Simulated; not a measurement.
EuAl4Si2Ni, settings compared

Input:

```yaml
crystal:
  lattice:
    - [4.186021, 0.049029, 0.027215]
    - [0.049029, 3.972285, -0.022569]
    - [0.053658, -0.044498, 7.977361]
  atoms:
    - { symbol: Eu, position: [0.023094, 0.060563, 0.466824], spin: 6.7 }
    - { symbol: Ni, position: [0.003627, 0.999284, 0.967929] }
    - { symbol: Al, position: [0.999227, 0.534586, 0.169978] }
    - { symbol: Al, position: [0.507149, 0.049231, 0.173976] }
    - { symbol: Al, position: [0.031708, 0.478019, 0.860749] }
    - { symbol: Al, position: [0.487802, 0.022229, 0.840713] }
    - { symbol: Si, position: [0.491972, 0.543043, 0.365517] }
    - { symbol: Si, position: [0.556732, 0.528931, 0.626738] }
kpoints:
  mp_grid: { grid: [4, 5, 3], shift: [0.0, 0.5, 0.5] }
magnetization:
  spin_polarized: true
scf:
  occupations: { method: gaussian, width: 0.0595 }
hamiltonian:
  pseudopotentials: { kind: paw }
  xc: pbe
  hubbard:
    projectors: all-electron-ortho-atomic
    sites:
      - { species: Eu, l: f, u_eff: 3.92 }
      - { species: Ni, l: d, u_eff: 3.48 }
basis:
  ecutwfc: 420
output:
  forces: true
  stress: true
  eigenvalues: true
```

The command:

```bash
dft run input.yaml --threads 1 --pin off --max-ram 2560MiB --backend cpu --events-out ev --progress --plain --runs-dir out
```

Origin of the cell: a cell with a point defect, so it need not be a known compound.

Output of this run (shortened):

```
Eu: projections on atomic orbitals take those of the free atom [Kr 4d10] 4f7 5s2 5p6 5d0 6s2, of charge +0.00 (hamiltonian.pseudopotentials.projection_atoms); the dataset's partial waves leav […]
Ni: projections on atomic orbitals take those of the free atom [Ne] 3s2 3p6 3d8 4s2, of charge +0.00 (hamiltonian.pseudopotentials.projection_atoms); the dataset's partial waves leave at most […]
Al: projections on atomic orbitals take those of the free atom [Ne] 3s2 3p1, of charge +0.00 (hamiltonian.pseudopotentials.projection_atoms); the dataset's partial waves leave at most 3.3e-8 […]
Si: projections on atomic orbitals take those of the free atom [Ne] 3s2 3p2, of charge +0.00 (hamiltonian.pseudopotentials.projection_atoms); the dataset's partial waves leave at most 6.1e-8 […]
Pseudopotentials: kind: paw
Pseudopotential: Eu, paw, valence charge 17, recommended cutoff 420 eV (normal), Eu.paw
Pseudopotential: Ni, paw, valence charge 18, recommended cutoff 420 eV (normal), Ni.paw
Pseudopotential: Al, paw, valence charge 3, recommended cutoff 420 eV (normal), Al.paw
Pseudopotential: Si, paw, valence charge 4, recommended cutoff 420 eV (normal), Si.paw
Functional definition: PBE
  exchange = pbe_x(kappa = kappa, mu = beta*pi^2/3)
  correlation = pbe_c(beta = beta)
[… 16 lines left out …]
Initial density: superposition of atomic densities (chi_scale 0.1, normalization cell)
Starting moments: Σ|m| = 6.7 μB on 1 of 8 sites
Functional: x = pbe(κ = 0.804, μ = 0.219515), c = pbe(β = 0.066725)
SCF iter   1: F=—  HF=-18027.810667 eV  Δρ=1.79e-1  dr2=1.52e1  dr2_m=2.95e1  M=7.271 μB ∫|m|=7.454 μB  defer=1
SCF iter   2: F=—  HF=-18019.647332 eV  Δρ=3.00e-2  dr2=2.79e0  dr2_m=3.48e-1  M=7.080 μB ∫|m|=7.307 μB  defer=284
SCF iter   3: F=—  HF=-18022.186129 eV  Δρ=1.66e-2  dr2=2.49e0  dr2_m=1.25e-2  M=7.022 μB ∫|m|=7.247 μB  defer=272
SCF iter   4: F=—  HF=-18024.302234 eV  Δρ=1.83e-2  dr2=7.96e-1  dr2_m=6.30e-2  M=6.929 μB ∫|m|=7.162 μB  defer=272
SCF iter   5: F=—  HF=-18026.144321 eV  Δρ=7.21e-3  dr2=2.08e-1  dr2_m=3.85e-3  M=6.997 μB ∫|m|=7.233 μB  defer=266
[… 9 lines left out …]
SCF iter  15: F=—  HF=-18027.525220 eV  Δρ=1.25e-4  dr2=2.44e-5  dr2_m=7.70e-6  M=6.942 μB ∫|m|=7.187 μB  defer=260
SCF iter  16: F=—  HF=-18027.525215 eV  Δρ=2.11e-5  dr2=7.40e-7  dr2_m=2.04e-7  M=6.941 μB ∫|m|=7.187 μB  defer=260
SCF iter  17: F=—  HF=-18027.525216 eV  Δρ=5.55e-6  dr2=1.35e-7  dr2_m=4.68e-9  M=6.941 μB ∫|m|=7.187 μB  defer=260
SCF iter  18: F=—  HF=-18027.525216 eV  Δρ=6.23e-6  dr2=1.28e-7  dr2_m=5.54e-9  M=6.941 μB ∫|m|=7.187 μB
SCF iter  19: F=-18027.525216 eV  HF=-18027.525216 eV  Δρ=3.19e-6  dr2=3.36e-8  dr2_m=1.32e-9  M=6.940 μB ∫|m|=7.187 μB
SCF 1 converged in 19 iterations: F = -18027.525216 eV  dr2 = 3.36e-8
SCF converged after 19 iterations
Magnetization: 6.9405 μB (30.9702 up, 24.0298 down)
Absolute magnetization: 7.1879 μB (∫|ρ↑−ρ↓|, with the PAW one-centre terms)
Spin contamination: 0.0901 ħ² per cell (⟨S²⟩ above its minimum at these occupations)
Per-site moments (μB) at R_I (Å): [(6.744351, 1.192231), (0.009307, 0.865895), (-0.003419, 1.016616), (-0.002728, 1.019791), (-0.002767, 0.865895), (-0.003260, 0.931887), (-0.010726, 0.868817), (-0.016600, 0.868817)]
Free energy (F): -18027.525216 eV
Harris-Foulkes:  -18027.525216 eV  (|F-HF|=3.37e-8)
Internal energy: -18027.520312 eV  (E = F + TS)
E sigma→0 (E₀):  -18027.522764 eV
Entropy (-TS):   -0.004903 eV (-0.613 meV/atom)
Fermi energy:    10.746256 eV
--- Per-component energies (eV) ---
  E_band       = -341.138020
  E_kinetic    = 829.345718
  E_local      = -7729.838131  (includes V_loc(G=0)·N_el)
  E_nonlocal   = 1201.642441
  E_hartree    = 3343.767305
  E_xc         = -540.556283
  E_vxc        = -533.771835  (∫ρ·V_xc dr)
  E_hubbard    = 1.814140  (on-site DFT+U / exact-exchange correction)
  E_vhub       = -25.602749  (the Hubbard potential's part of the band-sum identity)
  E_paw        = -10914.588369  (= ΣΔE_a)
  E_vpaw       = -770.457888  (= ΣTr[D̂ρ^β])
  E_aug_tail   = 0.000515  (compensation charges beyond the density's cutoff)
  E_ewald      = -4219.107648
  E_smearing   = -0.004903  (= −TS)
[… 7 lines left out …]
  atom   5  Al    -0.315412     1.764670    -3.136957
  atom   6  Al     1.177081    -0.538869    -1.356953
  atom   7  Si     0.165171     0.471369    -3.134664
  atom   8  Si    -0.139076     0.102591     3.645086
  max |Σ_I F_I| component: 1.09e-5 eV/Å
--- Stress (GPa, compression-positive) ---
        5.841925      -2.142852      -1.722921
       -2.142851      14.120432      -0.450780
       -1.722922      -0.450780      12.555439
  P = ⅓ Tr σ = 10.8393 GPa (108.393 kbar)
Occupation matrices written to <dir>
```

The same input was run again with these changes:

1. `hamiltonian.dispersion` default → d4
2. `scf.algorithm` default → direct_min
3. `hamiltonian.dispersion` default → d4; `hamiltonian.xc` pbe → revpbe
4. `scf.lower_state_search` default → "off"; `scf.occupations.method` gaussian → fermi_dirac; `scf.occupations.width` 0.0595 → 0.2; `kpoints.mp_grid.shift` [0.0, 0.5, 0.5] → [0.5, 0.5, 0.5]

```json
{"run": "base", "end": "converged", "SCF iterations": "19", "P (GPa)": "10.84", "max force component (eV/Å)": "3.645", "moment (μB)": "6.94", "ΔE(σ→0) (meV/atom)": "0"}
{"run": "1", "end": "converged", "SCF iterations": "19", "P (GPa)": "7.38", "max force component (eV/Å)": "3.657", "moment (μB)": "6.94", "ΔE(σ→0) (meV/atom)": "–"}
{"run": "2", "end": "converged", "SCF iterations": "18", "P (GPa)": "10.84", "max force component (eV/Å)": "3.645", "moment (μB)": "6.94", "ΔE(σ→0) (meV/atom)": "0.00"}
{"run": "3", "end": "converged", "SCF iterations": "19", "P (GPa)": "6.75", "max force component (eV/Å)": "3.741", "moment (μB)": "6.95", "ΔE(σ→0) (meV/atom)": "–"}
{"run": "4", "end": "converged", "SCF iterations": "22", "P (GPa)": "10.84", "max force component (eV/Å)": "3.571", "moment (μB)": "6.89", "ΔE(σ→0) (meV/atom)": "4.52"}
```

Energies are compared only where functional, datasets, charge and starting cell are the same.

Not properties of the system: run 4 (too coarse or loose: `scf.occupations.width` = 0.2).

Caveats of the base run: no spin-orbit coupling, though heavy elements are present; one start, so the magnetic state may not be the lowest; the k mesh is coarse if the cell is a metal.

Run 3: forces of this functional can be a tenth off on datasets made under PBE.
Run 4: wide smearing.

Time of the base run: 71 s on 1 thread of Arm Neoverse V2 (shared host), peak memory 0.63 GiB, from the program's own first density.
